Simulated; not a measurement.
The cell is TiGe2N4 (MoSi2N4-type monolayer); cell and atoms were relaxed with r2SCAN. In-plane lattice: a = 3.047 Å, b = 3.047 Å, γ = 120.0°; thickness between the outer nuclei 7.05 Å. Ti is surrounded by 6 N at 2.07 Å and 6 Ti at 3.05 Å; N is surrounded by 1 Ge at 1.86 Å and 3 Ti at 2.07 Å; Ge is surrounded by 4 N at 1.85–1.86 Å; N is surrounded by 3 Ge at 1.85 Å.

The questions ask for values computed with a PAW code on this geometry. Values at 0 K without nuclear motion; spin polarisation is off, and the phase may be a hypothetical one.

Question: Is there a gap with PBE, and of what kind?

Answer: PBE gives an indirect gap of 0.81 eV, from Γ to M; the least direct gap is 1.54 eV at Γ.

Question: Estimate the gap with r2SCAN on 12×12×1.

Answer: r2SCAN gives an indirect gap of 1.12 eV, from Γ to M; the least direct gap is 1.94 eV at Γ. The gap differs by +0.31 eV from PBE's.

Question: How does the gap change from PBE to HSE06 (6×6×1)?

Answer: HSE06 gives an indirect gap of 1.85 eV, from Γ to M; the least direct gap is 2.81 eV at Γ. The gap differs by +1.04 eV from PBE's.

Question: How does the gap change from PBE to PBE0 (6×6×1)?

Answer: PBE0 gives an indirect gap of 2.55 eV, from Γ to M; the least direct gap is 3.52 eV at Γ. The gap differs by +1.74 eV from PBE's.

The runs are scalar-relativistic, without spin-orbit coupling.

The meshes of the hybrids are coarse, so their gaps aren't converged to the digits shown.

Wall time of the runs with 7 atoms in the input: PBE band structure, 5.7 s; r2SCAN single point, 11 s; PBE relaxation, 30 s; r2SCAN relaxation, 39 s; HSE06 single point, 1.7 min; PBE0 single point, 1.7 min. They ran on 4 threads of Arm Neoverse V2. The times give a sense of scale, and aren't a controlled comparison. The hosts were shared, and the program was a development build.
